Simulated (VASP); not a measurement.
# MoS2 in VASP: further runs

The runs below take MoS2 through single point, with PBEsol+D3(BJ).

Everything below comes from runs of VASP 6.6.1. Logs are shortened: lines on timing, memory, paths and dates and some standing lists are left out, and cuts for length are marked.

## 1. The sheet as given

The cell holds a sheet with vacuum, 3 atoms: a = 3.117 Å, b = 3.117 Å, c = 30.040 Å, α = 90.00°, β = 90.00°, γ = 120.00°.

The cell was built by a generator and needn't be a form met in nature.

## 2. Single point, PBEsol+D3(BJ)

The input, INCAR:

```
SYSTEM = MoS2
ALGO = Normal ; DIPOL = 0.5 0.5 0.285
EDIFF = 1E-7 ; ENCUT = 520
GGA = PS ; IDIPOL = 3
ISIF = 2 ; ISMEAR = 0
IVDW = 12 ; LASPH = .True.
LCHARG = .False. ; LDIPOL = .True.
LREAL = .False. ; LWAVE = .False.
NBANDS = 20 ; NELM = 100
PREC = Accurate ; SIGMA = 0.03
```

The input, KPOINTS:

```
k-points
0
Gamma
  12 12 1
  0 0 0
```

The input, POSCAR:

```
MoS2
1.0
    3.1167683207      0.0000000000      0.0000000000
   -1.5583841603      2.6992005434      0.0000000000
    0.0000000000      0.0000000000     30.0399999981
S Mo
2 1
Direct
    0.6666666667      0.3333333333      0.2328852660
    0.6666666667      0.3333333333      0.3370215250
    0.3333333333      0.6666666667      0.2849533955
```

Potentials or basis: VASP PAW PBE potentials, release 64 (S, Mo_sv).

The run is started by

```sh
> cat potpaw_PBE.64/S/POTCAR potpaw_PBE.64/Mo_sv/POTCAR > POTCAR
> mpirun -np 1 vasp_std > vasp.out
```

OUTCAR:

```text
SYSTEM = MoS2
   EDIFF = 1E-7
   ENCUT = 520
   GGA = PS
   ISIF = 2
   ISMEAR = 0
   IVDW = 12
   LASPH = .True.
   LREAL = .False.
   NELM = 100
   PREC = Accurate
 IVDW          = 12

 ion  position               nearest neighbor table
   1  0.667  0.333  0.233-   3 2.38   3 2.38   3 2.38
   2  0.667  0.333  0.337-   3 2.38   3 2.38   3 2.38
   3  0.333  0.667  0.285-   1 2.38   2 2.38   1 2.38   2 2.38   1 2.38   2 2.38

  LATTYP: Found a hexagonal cell.
 ALAT       =     3.1167683207
 C/A-ratio  =     9.6381883115

  Lattice vectors:

 A1 = (   3.1167683207,   0.0000000000,   0.0000000000)
 A2 = (  -1.5583841603,   2.6992005434,   0.0000000000)
 A3 = (   0.0000000000,   0.0000000000,  30.0399999981)

Analysis of symmetry for initial positions (statically):
=====================================================================
 Subroutine PRICEL returns:
 Original cell was already a primitive cell.

 Routine SETGRP: Setting up the symmetry group for a
 hexagonal supercell.

 Subroutine GETGRP returns: Found 12 space group operations
 (whereof  6 operations were pure point group operations)
 out of a pool of 24 trial point group operations.

The static configuration has the point symmetry C_3v.
 The point group associated with its full space group is D_3h.

Analysis of symmetry for dynamics (positions and initial velocities):
=====================================================================
 Subroutine PRICEL returns:
 Original cell was already a primitive cell.

 Routine SETGRP: Setting up the symmetry group for a
 hexagonal supercell.

 Subroutine GETGRP returns: Found 12 space group operations
 (whereof  6 operations were pure point group operations)
 out of a pool of 24 trial point group operations.

The dynamic configuration has the point symmetry C_3v.
 The point group associated with its full space group is D_3h.

 Subroutine INISYM returns: Found 12 space group operations
 (whereof  6 operations are pure point group operations),
 and found     1 'primitive' translations

----------------------------------------------------------------------------------------

                                     Primitive cell

  volume of cell :     252.7200

  direct lattice vectors                    reciprocal lattice vectors
     3.116768321  0.000000000  0.000000000     0.320845150  0.185240034  0.000000000
    -1.558384160  2.699200543  0.000000000     0.000000000  0.370480068  0.000000000
[... 87 lines left out ...]
   ISIF   =      2    stress and relaxation
   ISYM   =      2    0-nonsym 1-usesym 2-fastsym
   POTIM  = 0.5000    time-step for ionic-motion
   TEBEG  =    0.0;   TEEND  =   0.0 temperature during run
   PSTRESS=    0.0 pullay stress
   NELECT =      26.0000    total number of electrons
   NUPDOWN=      -1.0000    fix difference up-down
   EMIN   =  10.00;   EMAX   =-10.00  energy-range for DOS
   EFERMI =   0.00;   METHOD = LEGACY
   ISMEAR =     0;   SIGMA  =   0.03  broadening in eV -4-tet -1-fermi 0-gaus
   EFERMI_NEDOS =   21; number of points for ismear=-14 and -15
   IALGO  =     38    algorithm
   IMIX   =      4    mixing-type and parameters
     AMIX     =   0.40;   BMIX     =  1.00
     AMIX_MAG =   1.60;   BMIX_MAG =  1.00
  volume/ion in A,a.u.               =      84.24       568.48
  Fermi-wavevector in a.u.,A,eV,Ry     =   0.767101  1.449611  8.006273  0.588444
  Thomas-Fermi vector in A             =   1.867585
   LORBIT       =      0    0 simple, 1 ext, 2 COOP (PROOUT), +10 PAW based schemes
   GGA     = PS    functional components
   LHFCALC =     F    Hartree Fock is set to
   AEXX    =    0.0000 exact exchange contribution
   IVDW    =    12    specifies the selected vdW correction
   LEPSILON=     F    determine dielectric tensor
   LRPA    =     F    only Hartree local field effects (RPA)
 non-spin polarized calculation
 Gauss-broadening in eV      SIGMA  =   0.03
  energy-cutoff  :      520.00
  volume of cell :      252.72
 maximum number of plane-waves:      6854
 NGX is ok and might be reduce to    24
   NGX = 11   NGY = 11   NGZ =111

 dipolmoment           0.000000      0.000000     -0.000005 electrons x Angstroem

 number of electron      25.9999999 magnetization

 dipolmoment           0.000000      0.000000      0.000000 electrons x Angstroem

 Free energy of the ion-electron system (eV)
  ---------------------------------------------------
  ext. energy  EPLUGINS =         0.00000000
  ---------------------------------------------------
  free energy    TOTEN  =       -23.41915237 eV

  energy without entropy =      -23.41915237  energy(sigma->0) =      -23.41915237

 E-fermi :  -2.8940     XC(G=0):  -2.6098

 val. band max:       -3.2270509269   @ k =   0.3333   0.3333   0.0000
 cond. band min:      -1.3258093441   @ k =   0.3333   0.3333   0.0000
 fundamental gap:      1.9012415828
 Fermi energy:        -2.8939585092

 k-point     1 :       0.0000    0.0000    0.0000
  band No.  band energies     occupation
      1     -63.9101      2.00000
      2     -38.1406      2.00000
      3     -37.8443      2.00000
      4     -37.8443      2.00000
      5     -17.5327      2.00000
      6     -16.1750      2.00000
[... 426 lines left out ...]
     19       4.3908      0.00000
     20       6.4559      0.00000

------------------------ aborting loop because EDIFF is reached ----------------------------------------

 vacuum level on the upper side and lower side of the slab       (xc-potential included)        -0.008        -0.008

 Edisp (eV)   -0.74972

 E8    (eV) :    -0.4918

  FORCE on cell =-STRESS in cart. coord.  units (eV):
  Direction    XX          YY          ZZ          XY          YZ          ZX
  --------------------------------------------------------------------------------------
  -------------------------------------------------------------------------------------
  Total      -0.00537    -0.00537    -0.02678    -0.00000    -0.00000     0.00000
  in kB      -0.03402    -0.03402    -0.16977    -0.00000    -0.00000     0.00000
  external pressure =       -0.08 kB  Pullay stress =        0.00 kB

 VOLUME and BASIS-vectors are now :
 -----------------------------------------------------------------------------
  energy-cutoff  :      520.00
  volume of cell :      252.72
      direct lattice vectors                 reciprocal lattice vectors
     3.116768321  0.000000000  0.000000000     0.320845150  0.185240034  0.000000000
    -1.558384160  2.699200543  0.000000000     0.000000000  0.370480068  0.000000000
     0.000000000  0.000000000 30.039999998     0.000000000  0.000000000  0.033288948

 POSITION                                       TOTAL-FORCE (eV/Angst)
 -----------------------------------------------------------------------------------
      1.55838      0.89973      6.99587        -0.000000      0.000000      0.000454
      1.55838      0.89973     10.12413        -0.000000      0.000000     -0.000454
     -0.00000      1.79947      8.56000         0.000000     -0.000000     -0.000000
 -----------------------------------------------------------------------------------
    total drift:                                0.000000     -0.000000     -0.000040

  FREE ENERGIE OF THE ION-ELECTRON SYSTEM (eV)
  ---------------------------------------------------
  free  energy   TOTEN  =       -24.1688692159 eV

  energy  without entropy=      -24.1688692159  energy(sigma->0) =      -24.16886922

 vacuum level on the upper side and lower side of the slab         2.672         2.671
```

OSZICAR:

```text
N       E                     dE             d eps       ncg     rms          rms(c)
DAV:   1     0.158066944173E+03    0.15807E+03   -0.12877E+04  1040   0.979E+02
DAV:   2    -0.117900312531E+02   -0.16986E+03   -0.16563E+03  1120   0.216E+02
DAV:   3    -0.246925042715E+02   -0.12902E+02   -0.12842E+02  1028   0.558E+01
[... 17 lines left out ...]
DAV:  21    -0.234191501070E+02   -0.46801E-05   -0.15779E-07   812   0.867E-04    0.417E-04
DAV:  22    -0.234191514381E+02   -0.13311E-05   -0.13492E-08   728   0.345E-04    0.231E-04
DAV:  23    -0.234191521478E+02   -0.70963E-06   -0.66762E-09   680   0.252E-04    0.136E-04
DAV:  24    -0.234191523055E+02   -0.15774E-06   -0.22848E-10   540   0.156E-04    0.435E-05
DAV:  25    -0.234191523686E+02   -0.63105E-07    0.70053E-11   500   0.747E-05
   1 F= -.24168869E+02 E0= -.24168869E+02  d E =-.679337E-57
```

Run time: 1.7 min. Hardware: 1 thread of AMD EPYC 9R45 (Zen 5), shared host; peak memory 0.33 GiB.

What came out:

* Free energy: -24.1689 eV
* Band gap on the k mesh: 1.90 eV, direct
* Dispersion energy per atom: -0.250 eV

Caveat: the PAW data sets were made with another functional, which shifts forces and pressure a little.

## 3. Single point, PBEsol+D3(BJ)

This run uses another cell than the first one, of 49.66 Å³/atom, 0.590 times its volume.

The input, INCAR:

```
SYSTEM = MoS2
ALGO     = Normal         ! electronic algorithm
DIPOL    = 0.5 0.5 0.500
EDIFF    = 1E-7           ! SCF threshold, eV
ENCUT    = 520            ! plane-wave cutoff, eV
GGA      = PS             ! functional
IDIPOL   = 3            
ISIF     = 2              ! what is computed and relaxed
ISMEAR   = 0              ! smearing method
IVDW     = 12             ! dispersion correction
LASPH    = .True.         ! aspherical terms in the spheres
LCHARG   = .False.        ! write CHGCAR
LDIPOL   = .True.       
LREAL    = .False.        ! projectors in reciprocal space
LWAVE    = .False.        ! write WAVECAR
NBANDS   = 20             ! bands
NELM     = 100            ! most SCF steps
PREC     = Accurate       ! precision mode
SIGMA    = 0.03           ! smearing width, eV
```

KPOINTS is that of step 2.

The input, POSCAR:

```
MoS2
1.0
    3.1700000000      0.0000000000      0.0000000000
   -1.5850000000      2.7453005300      0.0000000000
    0.0000000000      0.0000000000     17.1200000000
S Mo
2 1
Direct
    0.6666670000      0.3333330000      0.4088785047
    0.6666670000      0.3333330000      0.5911214953
    0.3333330000      0.6666670000      0.5000000000
```

Potentials or basis: VASP PAW PBE potentials, release 64 (S, Mo_sv).

The run is started by

```sh
> cat potpaw_PBE.64/S/POTCAR potpaw_PBE.64/Mo_sv/POTCAR > POTCAR
> mpirun -np 1 vasp_std > vasp.out
```

OUTCAR:

```text
SYSTEM = MoS2
   EDIFF = 1E-7
   ENCUT = 520
   GGA = PS
   ISIF = 2
   ISMEAR = 0
   IVDW = 12
   LASPH = .True.
   LREAL = .False.
   NELM = 100
   PREC = Accurate
 IVDW          = 12

 ion  position               nearest neighbor table
   1  0.667  0.333  0.409-   3 2.40   3 2.40   3 2.40
   2  0.667  0.333  0.591-   3 2.40   3 2.40   3 2.40
   3  0.333  0.667  0.500-   1 2.40   2 2.40   1 2.40   2 2.40   1 2.40   2 2.40

  LATTYP: Found a hexagonal cell.
 ALAT       =     3.1700000000
 C/A-ratio  =     5.4006309148

  Lattice vectors:

 A1 = (   3.1700000000,   0.0000000000,   0.0000000000)
 A2 = (  -1.5850000000,   2.7453005300,   0.0000000000)
 A3 = (   0.0000000000,   0.0000000000,  17.1200000000)

Analysis of symmetry for initial positions (statically):
=====================================================================
 Subroutine PRICEL returns:
 Original cell was already a primitive cell.

 Routine SETGRP: Setting up the symmetry group for a
 hexagonal supercell.

 Subroutine GETGRP returns: Found 12 space group operations
 (whereof 12 operations were pure point group operations)
[... 167 lines left out ...]

 val. band max:       -1.3958594513   @ k =   0.3333   0.3333   0.0000
 cond. band min:       0.3249734204   @ k =   0.3333   0.3333   0.0000
 fundamental gap:      1.7208328717
 Fermi energy:        -1.2586768990

 k-point     1 :       0.0000    0.0000    0.0000
  band No.  band energies     occupation
      1     -62.1244      2.00000
      2     -36.3121      2.00000
      3     -36.0834      2.00000
      4     -36.0834      2.00000
      5     -15.4965      2.00000
      6     -14.1622      2.00000
[... 426 lines left out ...]
     19       6.2213      0.00000
     20       8.2542      0.00000

------------------------ aborting loop because EDIFF is reached ----------------------------------------

 vacuum level on the upper side and lower side of the slab       (xc-potential included)        -0.087        -0.087

 Edisp (eV)   -0.72686

 E8    (eV) :    -0.4754

  FORCE on cell =-STRESS in cart. coord.  units (eV):
  Direction    XX          YY          ZZ          XY          YZ          ZX
  --------------------------------------------------------------------------------------
  -------------------------------------------------------------------------------------
  Total      -1.84688    -1.84688    -0.88535     0.00000     0.00000     0.00000
  in kB     -19.86077   -19.86077    -9.52074     0.00000     0.00000     0.00000
  external pressure =      -16.41 kB  Pullay stress =        0.00 kB

 VOLUME and BASIS-vectors are now :
 -----------------------------------------------------------------------------
  energy-cutoff  :      520.00
  volume of cell :      148.99
      direct lattice vectors                 reciprocal lattice vectors
     3.170000000  0.000000000  0.000000000     0.315457413  0.182129422  0.000000000
    -1.585000000  2.745300530  0.000000000     0.000000000  0.364258845  0.000000000
     0.000000000  0.000000000 17.120000000     0.000000000  0.000000000  0.058411215

 POSITION                                       TOTAL-FORCE (eV/Angst)
 -----------------------------------------------------------------------------------
      1.58500      0.91510      7.00000         0.000000      0.000000      0.271930
      1.58500      0.91510     10.12000         0.000000      0.000000     -0.271930
     -0.00000      1.83020      8.56000        -0.000000     -0.000000      0.000000
 -----------------------------------------------------------------------------------
    total drift:                                0.001318     -0.000761      0.000000

  FREE ENERGIE OF THE ION-ELECTRON SYSTEM (eV)
  ---------------------------------------------------
  free  energy   TOTEN  =       -24.1417231181 eV

  energy  without entropy=      -24.1417231181  energy(sigma->0) =      -24.14172312

 vacuum level on the upper side and lower side of the slab         4.500         4.500
```

OSZICAR:

```text
N       E                     dE             d eps       ncg     rms          rms(c)
DAV:   1     0.160077442253E+03    0.16008E+03   -0.13825E+04   976   0.106E+03
DAV:   2    -0.146331702295E+02   -0.17471E+03   -0.17149E+03  1044   0.245E+02
DAV:   3    -0.247593471079E+02   -0.10126E+02   -0.10038E+02   972   0.539E+01
DAV:   4    -0.249220087000E+02   -0.16266E+00   -0.16249E+00  1000   0.734E+00
[... 14 lines left out ...]
DAV:  19    -0.234148508621E+02   -0.12060E-04   -0.72036E-07   896   0.395E-03    0.135E-03
DAV:  20    -0.234148605678E+02   -0.97056E-05   -0.64698E-07   852   0.225E-03    0.752E-04
DAV:  21    -0.234148626203E+02   -0.20525E-05   -0.11108E-07   804   0.830E-04    0.506E-04
DAV:  22    -0.234148628447E+02   -0.22439E-06   -0.60227E-09   668   0.335E-04    0.143E-04
DAV:  23    -0.234148628914E+02   -0.46753E-07   -0.10073E-09   552   0.142E-04
   1 F= -.24141723E+02 E0= -.24141723E+02  d E =-.200732E-12
```

It took 51 s on 1 thread of AMD EPYC 9R45 (Zen 5), shared host; peak memory 0.23 GiB.

Results:

- Free energy: -24.1417 eV
- Largest force: 0.272 eV/Å
- Band gap on the k mesh: 1.72 eV, direct
- Dispersion energy per atom: -0.242 eV

Forces on the atoms (eV/Å):
```
S    0.000  0.000  0.272
S    0.000  0.000 -0.272
Mo   0.000  0.000  0.000
```

Caveat: the PAW data sets were made with another functional, which shifts forces and pressure a little. As with any semilocal functional, this PBEsol gap is likely too small.
